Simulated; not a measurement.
# Electron scattering at the twin(10-11) boundary in hcp Co with Pd (substitutional)

Aim: the relaxed structure and the specific resistance of the twin(10-11) boundary in hcp Co with Pd (substitutional).

Main program and level: unnamed code; plane-wave DFT, PBE, PAW files, collinear spin; relaxation of a bicrystal slab with its lowest layers held; PAW set soft_1, in the first sound run; inputs show where later runs differ.

### Step 1. The structure

The cell holds 20 atoms: 19 Co and 1 Pd. Cell: a = 4.796 Å, b = 2.505 Å, c = 28.889 Å, α = 90.0°, β = 90.0°, γ = 74.9°. It derives from Co. built on the (1 0 1) plane; 2 overlapping atoms removed and the grains opened by 0 Å. Vacuum lies along c.

### Step 2. Relaxing the bicrystal

The boundary is built by mirroring the lower grain in the boundary plane and removing any atoms that overlap; then the Pd is put in at the boundary. A thin bicrystal slab is relaxed first, with the lowest layers held and the upper grain free to shift and open.

File input.yaml:

```yaml
crystal:
  lattice:
    - [4.7957693491, 0.0, 0.0]
    - [0.6544340129, 2.4184179297, 0.0]
    - [0.0, 0.0, 28.8887866852]
  atoms:
    - { symbol: Co, position: [0.6287194994, 0.477306917, 0.1730775354], spin: 2.0 }
    - { symbol: Co, position: [0.0921061869, 0.7456135732, 0.1841352036], spin: 2.0 }
    - { symbol: Co, position: [0.4090396245, 0.0871468544, 0.2394235449], spin: 2.0 }
    - { symbol: Co, position: [0.8724263121, 0.3554535106, 0.2504812132], spin: 2.0 }
    - { symbol: Co, position: [0.1893597497, 0.6969867919, 0.3057695544], spin: 2.0 }
    - { symbol: Co, position: [0.6527464372, 0.965293448, 0.3168272227], spin: 2.0 }
    - { symbol: Co, position: [0.9696798748, 0.3068267293, 0.3721155639], spin: 2.0 }
    - { symbol: Co, position: [0.4330665624, 0.5751333854, 0.3831732322], spin: 2.0 }
    - { symbol: Co, position: [0.75, 0.9166666667, 0.4384615735], spin: 2.0 }
    - { symbol: Pd, position: [0.2133866875, 0.1849733228, 0.4495192417] }
    - { symbol: Co, position: [0.4330665624, 0.5751333854, 0.5158652512], spin: 2.0 }
    - { symbol: Co, position: [0.9696798748, 0.3068267293, 0.5269229195], spin: 2.0 }
    - { symbol: Co, position: [0.6527464372, 0.965293448, 0.5822112607], spin: 2.0 }
    - { symbol: Co, position: [0.1893597497, 0.6969867919, 0.593268929], spin: 2.0 }
    - { symbol: Co, position: [0.8724263121, 0.3554535106, 0.6485572702], spin: 2.0 }
    - { symbol: Co, position: [0.4090396245, 0.0871468544, 0.6596149385], spin: 2.0 }
    - { symbol: Co, position: [0.0921061869, 0.7456135732, 0.7149032798], spin: 2.0 }
    - { symbol: Co, position: [0.6287194994, 0.477306917, 0.725960948], spin: 2.0 }
    - { symbol: Co, position: [0.3117860617, 0.1357736357, 0.7812492893], spin: 2.0 }
    - { symbol: Co, position: [0.8483993742, 0.8674669796, 0.7923069575], spin: 2.0 }
magnetization:
  spin_polarized: true
kpoints:
  mp_grid: { grid: [10, 10, 1] }
hamiltonian:
  xc: pbe
  pseudopotentials: { kind: paw, paw: { folder: soft_1 } }
scf:
  occupations: { method: fermi_dirac, width: 0.1 }
relax:
  f_tol: 0.03
  max_steps: 80
  constraints: [{ sites: [0, 1, 2, 3] }]
```

The run is started by

```
$ dft run input.yaml --threads 4 --pin off --max-ram 15360MiB --backend cpu --events-out ev --progress --plain --runs-dir out
```

Numbers of over 12 decimals in the logs are rounded to 6 here.

What it wrote:

```text
Engine: dft, aarch64-unknown-linux-gnu
Pseudopotentials: kind: paw
Pseudopotential: Co, paw, valence charge 17, recommended cutoff 420 eV (normal), soft_1/Co.paw
Pseudopotential: Pd, paw, valence charge 18, recommended cutoff 420 eV (normal), soft_1/Pd.paw
Functional definition: PBE
  parameter kappa = 0.804
  parameter beta = 0.066725
  exchange = pbe_x(kappa = kappa, mu = beta*pi^2/3)
  correlation = pbe_c(beta = beta)
Crystal: 20 atoms, lattice volume = 335.057 Å³
Basis set: ecut = 420 eV, 6471 PW (Γ), exchange–correlation on 72×36×400 points (8 copies of the dense FFT grid, shifted against one another)
Bands: 228, of which v1, the nominal top of the filled ones, is band 171 counted from 1 (170 counted from 0)
Symmetry: 2 space group operations
Space group: Cm (ITA 8), of the structure as read, at distance tolerance 6.9e-5 Å
Magnetic group: BNS 8.32 (UNI 39), of the structure as read, at distance tolerance 6.9e-5 Å
k-points: 31 of 100 (time reversal used)
Non-local potential: Co, projectors of the file, l = 0: 3, l = 1: 2, l = 2: 3, l = 3: 1
Non-local potential: Pd, projectors of the file, l = 0: 2, l = 1: 2, l = 2: 2, l = 3: 1
PAW form: soft (Blöchl's): semilocal exchange-correlation on the pseudo side does not see the compensation charge
PAW one-centre angular grid: Co, 590 points (default); XC on 64 Gauss nodes
PAW one-centre angular grid: Pd, 590 points (default); XC on 64 Gauss nodes
Initial density: superposition of atomic densities (neutral atoms: chi_scale 0, normalization atom)
Starting moments: Σ|m| = 38 μB on 19 of 20 sites
Initial wavefunctions: pseudopotential atomic-orbital guess
Functional: x = pbe(κ = 0.804, μ = 0.219515), c = pbe(β = 0.066725)
SCF iter   1: F=—  HF=-104363.467780 eV  |F-HF|=—  |Δ(HF+E_count)|=         —  Δρ=7.86e-2 (↑7.86e-2 ↓7.86e-2)  dr2=3.67e2  dr2_m=7.07e-1  M=33.021 μB ∫|m|=34.970 μB  β_m=0.30  ethr=3.10e-3  ⟨swp⟩=6.4  Hψ=55156  notcnv=0  defer=1211
Mixer restart at iter 1: flushing history
preconditioner: auto → LDOS  [metal: Δε(μ)=0.001 eV  Ē_g=7.948 eV  σ=0.100 eV  W_gap=0.00  n_scr=100 (ndim 8)  ℏωp=27.3 eV  f_vac=0.291  D(μ)=22.00/eV (n_scr^D=254)]
spin=Collinear: LDOS preconditioning applied to the charge; magnetization (m = ρ↑ − ρ↓) channel mixes plain (no charge-response kernel on spin).
SCF iter   2: F=—  HF=-104352.602162 eV  |F-HF|=—  |Δ(HF+E_count)|=    1.09e1  Δρ=5.31e-2 (↑5.31e-2 ↓4.60e-2)  dr2=1.08e2  dr2_m=5.24e-1  M=33.442 μB ∫|m|=35.351 μB  β_m=0.33  ethr=3.10e-3  ⟨swp⟩=3.0  Hψ=28415  notcnv=0  defer=1604
SCF iter   3: F=—  HF=-104359.969438 eV  |F-HF|=—  |Δ(HF+E_count)|=    7.37e0  Δρ=1.99e-2 (↑1.66e-2 ↓1.99e-2)  dr2=1.93e1  dr2_m=2.61e-1  M=33.581 μB ∫|m|=35.879 μB  β_m=0.35  ethr=3.10e-3  ⟨swp⟩=2.9  Hψ=22665  notcnv=0  defer=1653
SCF iter   4: F=—  HF=-104363.947559 eV  |F-HF|=—  |Δ(HF+E_count)|=    3.98e0  Δρ=1.11e-2 (↑1.11e-2 ↓9.81e-3)  dr2=2.44e0  dr2_m=6.91e-2  M=33.291 μB ∫|m|=36.029 μB  β_m=0.53  ethr=3.10e-3  ⟨swp⟩=2.0  Hψ=16268  notcnv=0  defer=1676
SCF iter   5: F=—  HF=-104365.649520 eV  |F-HF|=—  |Δ(HF+E_count)|=    1.70e0  Δρ=3.96e-3 (↑3.96e-3 ↓3.82e-3)  dr2=1.43e-1  dr2_m=1.42e-2  M=32.772 μB ∫|m|=35.929 μB  β_m=0.53  ethr=7.16e-4  ⟨swp⟩=2.7  Hψ=22363  notcnv=0  defer=1668
SCF iter   6: F=—  HF=-104365.623821 eV  |F-HF|=—  |Δ(HF+E_count)|=         —  Δρ=3.14e-3 (↑2.57e-3 ↓3.14e-3)  dr2=5.53e-2  dr2_m=1.39e-2  M=32.641 μB ∫|m|=35.807 μB  β_m=0.53  ethr=4.19e-5  ⟨swp⟩=2.8  Hψ=29069  notcnv=0  defer=1691
SCF iter   7: F=—  HF=-104365.619208 eV  |F-HF|=—  |Δ(HF+E_count)|=   4.61e-3  Δρ=1.38e-3 (↑8.64e-4 ↓1.38e-3)  dr2=1.42e-2  dr2_m=2.18e-3  M=32.676 μB ∫|m|=35.791 μB  β_m=0.57  ethr=1.62e-5  ⟨swp⟩=2.0  Hψ=21378  notcnv=0  defer=1677
SCF iter   8: F=—  HF=-104365.620394 eV  |F-HF|=—  |Δ(HF+E_count)|=   1.19e-3  Δρ=1.17e-3 (↑1.17e-3 ↓7.62e-4)  dr2=1.29e-2  dr2_m=5.42e-4  M=32.669 μB ∫|m|=35.784 μB  β_m=0.47  ethr=4.18e-6  ⟨swp⟩=2.5  Hψ=24694  notcnv=0  defer=1688
SCF iter   9: F=—  HF=-104365.618091 eV  |F-HF|=—  |Δ(HF+E_count)|=   2.30e-3  Δρ=3.01e-4 (↑3.01e-4 ↓1.51e-4)  dr2=5.59e-4  dr2_m=7.15e-5  M=32.671 μB ∫|m|=35.778 μB  β_m=0.45  ethr=3.78e-6  ⟨swp⟩=2.0  Hψ=19135  notcnv=0  defer=1680
SCF iter  10: F=—  HF=-104365.617943 eV  |F-HF|=—  |Δ(HF+E_count)|=   1.48e-4  Δρ=1.43e-4 (↑7.44e-5 ↓1.43e-4)  dr2=1.53e-4  dr2_m=1.86e-5  M=32.673 μB ∫|m|=35.776 μB  β_m=0.52  ethr=1.64e-7  ⟨swp⟩=3.1  Hψ=26864  notcnv=0  defer=1678
SCF iter  11: F=—  HF=-104365.618029 eV  |F-HF|=—  |Δ(HF+E_count)|=   8.64e-5  Δρ=4.75e-5 (↑3.75e-5 ↓4.75e-5)  dr2=1.94e-5  dr2_m=8.58e-7  M=32.670 μB ∫|m|=35.773 μB  β_m=0.46  ethr=4.50e-8  ⟨swp⟩=2.0  Hψ=19341  notcnv=0  defer=1679
SCF iter  12: F=-104365.618020 eV  HF=-104365.618031 eV  |F-HF|=1.15e-5  |Δ(HF+E_count)|=   1.81e-6  Δρ=3.53e-5 (↑1.59e-5 ↓3.53e-5)  dr2=1.35e-5  dr2_m=6.34e-7  M=32.669 μB ∫|m|=35.772 μB  ethr=5.68e-9  ⟨swp⟩=2.8  Hψ=48350  notcnv=0
SCF 1 converged in 12 iterations: F = -104365.618020 eV  dr2 = 1.35e-5
  greatest PAW one-centre occupation: 1.001 electrons in one spin orbital (limit 2), on the Co atom at site 0 (counted from 0), in its partial waves of l = 1
relax step   1: F+E_penalty+E_count = -104365.61801958 eV  Δ(F+E_penalty+E_count) = +0.000e0 eV  max|allowed force component| = 9.673e-1 eV/Å  Δτ_max = 0.0000 Å  (12 SCF iters, dr2 threshold 2.25e-5 eV, accepted)
Initial density: handed on by an earlier stage of this run
Starting moments: Σ|m| = 38 μB on 19 of 20 sites; this step starts from the density that it was given
Initial wavefunctions: those handed on with the density
iter 1 solved again at ethr=3.81e-5 eV; its pass at ethr=3.10e-3 eV (dr2=1.30e-1 eV) is discarded
SCF iter   1: F=—  HF=-104365.762323 eV  |F-HF|=—  |Δ(HF+E_count)|=         —  Δρ=3.93e-3 (↑3.93e-3 ↓2.78e-3)  dr2=1.11e-1  dr2_m=2.04e-2  M=32.623 μB ∫|m|=35.705 μB  β_m=0.30  ethr=3.81e-5  ⟨swp⟩=2.0  Hψ=51572  notcnv=0  defer=1690
preconditioner: auto → LDOS  [metal: Δε(μ)=0.001 eV  Ē_g=7.997 eV  σ=0.100 eV  W_gap=0.00  n_scr=100 (ndim 8)  ℏωp=27.3 eV  f_vac=0.299  D(μ)=20.71/eV (n_scr^D=226)]
spin=Collinear: LDOS preconditioning applied to the charge; magnetization (m = ρ↑ − ρ↓) channel mixes plain (no charge-response kernel on spin).
SCF iter   2: F=—  HF=-104365.752657 eV  |F-HF|=—  |Δ(HF+E_count)|=   9.67e-3  Δρ=2.53e-3 (↑2.53e-3 ↓1.83e-3)  dr2=2.65e-2  dr2_m=9.58e-3  M=32.627 μB ∫|m|=35.710 μB  β_m=0.40  ethr=3.25e-5  ⟨swp⟩=2.0  Hψ=19030  notcnv=0  defer=1695
[...]
SCF iter   1: F=—  HF=-104365.885382 eV  |F-HF|=—  |Δ(HF+E_count)|=         —  Δρ=1.70e-3 (↑1.70e-3 ↓1.17e-3)  dr2=2.25e-2  dr2_m=3.54e-3  M=32.544 μB ∫|m|=35.601 μB  β_m=0.65  ethr=1.26e-4  ⟨swp⟩=4.6  Hψ=29292  notcnv=0  defer=1710
preconditioner: auto → LDOS  [metal: Δε(μ)=0.003 eV  Ē_g=8.025 eV  σ=0.100 eV  W_gap=0.01  n_scr=38 (ndim 8)  ℏωp=27.3 eV  f_vac=0.304  D(μ)=20.36/eV (n_scr^D=222)]
spin=Collinear: LDOS preconditioning applied to the charge; magnetization (m = ρ↑ − ρ↓) channel mixes plain (no charge-response kernel on spin).
SCF iter   2: F=—  HF=-104365.886214 eV  |F-HF|=—  |Δ(HF+E_count)|=   8.32e-4  Δρ=7.61e-4 (↑7.61e-4 ↓5.33e-4)  dr2=5.72e-3  dr2_m=6.71e-4  M=32.540 μB ∫|m|=35.602 μB  β_m=0.42  ethr=6.59e-6  ⟨swp⟩=2.5  Hψ=22329  notcnv=0  defer=1711
SCF iter   3: F=—  HF=-104365.885420 eV  |F-HF|=—  |Δ(HF+E_count)|=   7.94e-4  Δρ=4.54e-4 (↑4.54e-4 ↓3.60e-4)  dr2=2.36e-4  dr2_m=3.63e-4  M=32.537 μB ∫|m|=35.599 μB  β_m=0.49  ethr=1.68e-6  ⟨swp⟩=2.7  Hψ=20261  notcnv=0  defer=1711
SCF iter   4: F=—  HF=-104365.885721 eV  |F-HF|=—  |Δ(HF+E_count)|=   3.01e-4  Δρ=1.90e-4 (↑1.90e-4 ↓1.68e-4)  dr2=3.49e-4  dr2_m=6.34e-5  M=32.537 μB ∫|m|=35.598 μB  β_m=0.52  ethr=6.91e-8  ⟨swp⟩=3.0  Hψ=29525  notcnv=0  defer=1711
SCF iter   5: F=—  HF=-104365.885787 eV  |F-HF|=—  |Δ(HF+E_count)|=   6.51e-5  Δρ=5.53e-5 (↑5.31e-5 ↓5.53e-5)  dr2=1.70e-5  dr2_m=5.64e-6  M=32.535 μB ∫|m|=35.597 μB  β_m=0.50  ethr=6.91e-8  ⟨swp⟩=2.0  Hψ=19348  notcnv=0  defer=1711
SCF iter   6: F=—  HF=-104365.885792 eV  |F-HF|=—  |Δ(HF+E_count)|=   4.93e-6  Δρ=2.78e-5 (↑2.59e-5 ↓2.78e-5)  dr2=1.43e-5  dr2_m=1.60e-6  M=32.535 μB ∫|m|=35.596 μB  β_m=0.58  ethr=4.98e-9  ⟨swp⟩=2.4  Hψ=23606  notcnv=0  defer=1711
SCF iter   7: F=—  HF=-104365.885795 eV  |F-HF|=—  |Δ(HF+E_count)|=   3.17e-6  Δρ=2.33e-5 (↑2.15e-5 ↓2.33e-5)  dr2=9.89e-6  dr2_m=6.23e-7  M=32.534 μB ∫|m|=35.595 μB  β_m=0.51  ethr=4.18e-9  ⟨swp⟩=2.1  Hψ=18855  notcnv=0  defer=1711
SCF iter   8: F=—  HF=-104365.885795 eV  |F-HF|=—  |Δ(HF+E_count)|=   4.16e-8  Δρ=1.00e-5 (↑1.00e-5 ↓8.02e-6)  dr2=1.99e-6  dr2_m=1.97e-7  M=32.534 μB ∫|m|=35.595 μB  β_m=0.61  ethr=2.90e-9  ⟨swp⟩=2.0  Hψ=19366  notcnv=0  defer=1711
SCF iter   9: F=—  HF=-104365.885795 eV  |F-HF|=—  |Δ(HF+E_count)|=   1.86e-7  Δρ=7.13e-6 (↑7.13e-6 ↓5.64e-6)  dr2=7.42e-7  dr2_m=3.89e-8  M=32.534 μB ∫|m|=35.595 μB  β_m=0.52  ethr=5.82e-10  ⟨swp⟩=2.2  Hψ=20291  notcnv=0  defer=1711
SCF iter  10: F=—  HF=-104365.885795 eV  |F-HF|=—  |Δ(HF+E_count)|=   1.14e-7  Δρ=2.85e-6 (↑2.85e-6 ↓2.38e-6)  dr2=3.48e-8  dr2_m=1.68e-8  M=32.533 μB ∫|m|=35.595 μB  β_m=0.62  ethr=2.18e-10  ⟨swp⟩=2.2  Hψ=20471  notcnv=0  defer=1711
SCF iter  11: F=—  HF=-104365.885795 eV  |F-HF|=—  |Δ(HF+E_count)|=   1.89e-8  Δρ=2.12e-6 (↑2.12e-6 ↓8.29e-7)  dr2=1.83e-8  dr2_m=3.25e-9  M=32.533 μB ∫|m|=35.595 μB  β_m=0.60  ethr=1.02e-11  ⟨swp⟩=3.2  Hψ=29265  notcnv=0  defer=1711
SCF iter  12: F=—  HF=-104365.885795 eV  |F-HF|=—  |Δ(HF+E_count)|=   6.11e-9  Δρ=7.71e-7 (↑7.71e-7 ↓5.41e-7)  dr2=8.81e-9  dr2_m=6.28e-10  M=32.533 μB ∫|m|=35.595 μB  β_m=0.54  ethr=5.37e-12  ⟨swp⟩=3.1  Hψ=27821  notcnv=0  defer=1711
SCF iter  13: F=-104365.885795 eV  HF=-104365.885795 eV  |F-HF|=7.46e-8  |Δ(HF+E_count)|=  4.37e-10  Δρ=2.53e-6 (↑2.22e-7 ↓2.53e-6)  dr2=7.75e-8  dr2_m=4.55e-9  M=32.533 μB ∫|m|=35.595 μB  ethr=2.58e-12  ⟨swp⟩=1.4  Hψ=41198  notcnv=0
SCF 5 converged in 13 iterations: F = -104365.885795 eV  dr2 = 7.75e-8
relax step   5: F+E_penalty+E_count = -104365.88579474 eV  Δ(F+E_penalty+E_count) = -1.168e-3 eV  max|allowed force component| = 1.055e-2 eV/Å  Δτ_max = 0.0291 Å  (13 SCF iters, accepted)
SCF converged after 13 iterations
Magnetization: 32.5335 μB (186.7667 up, 154.2333 down)
Absolute magnetization: 35.6262 μB (∫|ρ↑−ρ↓|, with the PAW one-centre terms)
Spin contamination: 0.6317 ħ² per cell (⟨S²⟩ above its minimum at these occupations)
Per-site moments (μB) at R_I (Å): [(1.890159, 1.033141), (1.830370, 1.033141), (1.735313, 1.017229), (1.747507, 1.024540), (1.720523, 1.023106), (1.681895, 1.016524), (1.777355, 0.988522), (1.776428, 0.988522), (1.840098, 1.008872), (0.362773, 1.008872), (1.778244, 0.987076), (1.779474, 0.987076), (1.689966, 1.012053), (1.715307, 1.025149), (1.701430, 1.020040), (1.715438, 1.012053), (1.737836, 0.990077), (1.710351, 1.011888), (1.808712, 1.011888), (1.861958, 0.990077)]
Free energy (F): -104365.885795 eV
Harris-Foulkes:  -104365.885795 eV  (|F-HF|=7.46e-8)
Internal energy: -104365.202020 eV  (E = F + TS)
E sigma→0 (E₀):  -104365.543907 eV
Entropy (-TS):   -0.683775 eV (-34.189 meV/atom)
Fermi energy:    10.896312 eV
--- Per-component energies (eV) ---
  E_band       = -7462.262672
  E_kinetic    = 5980.085214
  E_local      = -525689.195216  (includes V_loc(G=0)·N_el)
  E_nonlocal   = 8632.468304
  E_hartree    = 258499.575363
  E_xc         = -1881.938914
  E_vxc        = -2418.383032  (∫ρ·V_xc dr)
  E_paw        = -33676.317069  (= ΣΔE_a)
  E_vpaw       = -10966.455364  (= ΣTr[D̂ρ^β])
  E_aug_tail   = 0.000100  (compensation charges beyond the density's cutoff)
  E_ewald      = 183770.120198
  E_smearing   = -0.683775  (= −TS)
  E_closure    = 0.000000  (closes the sum)
  Σ components = -104365.885795   (vs F -104365.885795, Δ=0.00e0)
--- Forces (eV/Å), atoms counted from 1 ---
  atom   1  Co    -0.03795789     0.01027156     0.46832231
  atom   2  Co     0.11467758    -0.03103223     0.25280167
  atom   3  Co    -0.04356708     0.01178944    -0.31546948
  atom   4  Co    -0.01146919     0.00310361    -0.38981593
  atom   5  Co    -0.00286400     0.00077501    -0.00683650
  atom   6  Co     0.00243959    -0.00066016    -0.01055173
  atom   7  Co    -0.00187854     0.00050834     0.00482820
  atom   8  Co     0.00158054    -0.00042770    -0.00145314
  atom   9  Co     0.00072172    -0.00019530     0.00231309
  atom  10  Pd    -0.00290708     0.00078667     0.00172377
  atom  11  Co    -0.00354163     0.00095838    -0.00066464
  atom  12  Co    -0.00007319     0.00001981    -0.00706793
  atom  13  Co     0.00137073    -0.00037093    -0.00329451
  atom  14  Co    -0.00426078     0.00115298    -0.00007970
  atom  15  Co    -0.00186143     0.00050371    -0.00227869
  atom  16  Co    -0.00151870     0.00041097    -0.00084001
  atom  17  Co    -0.00107443     0.00029075    -0.00013107
  atom  18  Co    -0.00357227     0.00096667    -0.00013258
  atom  19  Co    -0.00251119     0.00067954     0.00468382
  atom  20  Co    -0.00172431     0.00046661     0.00407608
  max |Σ_I F_I| component: 1.33e-4 eV/Å
--- Relaxed structure (5 steps of the walk, 5 accepted, 0 SCFs on fresh bases) ---
  F+E_penalty+E_count = -104365.88579474 eV   max|allowed force component| = 1.055e-2 eV/Å
  atoms:
    - { symbol: Co, position: [0.628719, 0.477307, 0.173078] }
    - { symbol: Co, position: [0.092106, 0.745614, 0.184135] }
    - { symbol: Co, position: [0.409040, 0.087147, 0.239424] }
    - { symbol: Co, position: [0.8724263121, 0.355454, 0.2504812132] }
    - { symbol: Co, position: [0.185960, 0.698687, 0.305791] }
    - { symbol: Co, position: [0.649696, 0.966819, 0.315578] }
    - { symbol: Co, position: [0.954498, 0.314418, 0.370448] }
    - { symbol: Co, position: [0.441258, 0.571038, 0.381273] }
    - { symbol: Co, position: [0.718229, 0.932552, 0.447475] }
    - { symbol: Pd, position: [0.189924, 0.196705, 0.448180] }
    - { symbol: Co, position: [0.447559, 0.567887, 0.514628] }
    - { symbol: Co, position: [0.959596, 0.311869, 0.525974] }
    - { symbol: Co, position: [0.656249, 0.963542, 0.580642] }
    - { symbol: Co, position: [0.192490, 0.695422, 0.590325] }
    - { symbol: Co, position: [0.881438, 0.350948, 0.645709] }
    - { symbol: Co, position: [0.417176, 0.083079, 0.656438] }
    - { symbol: Co, position: [0.103228, 0.740052, 0.711749] }
    - { symbol: Co, position: [0.640088, 0.471622, 0.722072] }
    - { symbol: Co, position: [0.332503, 0.125415, 0.775930] }
    - { symbol: Co, position: [0.865664, 0.858835, 0.785598] }
```

Elapsed: 23 min, on 4 threads of Arm Neoverse V1, shared host; peak memory 4 GiB; 1.5 h of CPU time.

Step by step:

| step | energy less that of the first step (eV) | largest force component (eV/Å) |
| --- | --- | --- |
| 1 | 0.0000 | 0.9673 |
| 2 | -0.1423 | 0.5016 |
| 3 | -0.2464 | 0.1807 |
| 4 | -0.2666 | 0.0410 |
| 5 | -0.2678 | 0.0106 |

Forces are held to the 2 operations that the run works with; a distortion that breaks them can't arise in this run.

The atoms that moved most (Å):

| atom | dx | dy | dz | length |
| --- | --- | --- | --- | --- |
| Co9 | -0.142 | 0.038 | 0.260 | 0.299 |
| Co20 | 0.077 | -0.021 | -0.194 | 0.210 |
| Co19 | 0.093 | -0.025 | -0.154 | 0.181 |
| Co18 | 0.051 | -0.014 | -0.112 | 0.124 |
| Pd10 | -0.105 | 0.028 | -0.039 | 0.115 |
| Co17 | 0.050 | -0.013 | -0.091 | 0.105 |
| Co16 | 0.036 | -0.010 | -0.092 | 0.099 |
| Co15 | 0.040 | -0.011 | -0.082 | 0.092 |

Numbers from this step:

```
free energy             : -104365.8858 eV
energy at zero smearing : -104365.5439 eV
Fermi energy            : 10.90 eV
magnetization           : 32.53 μB
absolute magnetization  : 35.63 μB
```

The largest force component on a free atom ends at 0.011 eV/Å, under the tolerance of 0.03, after 5 steps.

(Part 1 of 2 ends here.)

[Logs are printed without paths, hosts, clocks, repeated set-up lines and the standing remarks that a program may print on its own settings, such as how far it seeks lower states.]

[Hosts, paths, dates, database ids (printed as entryN), source tags and the programs' standing remarks are cut or masked in the printed files.]
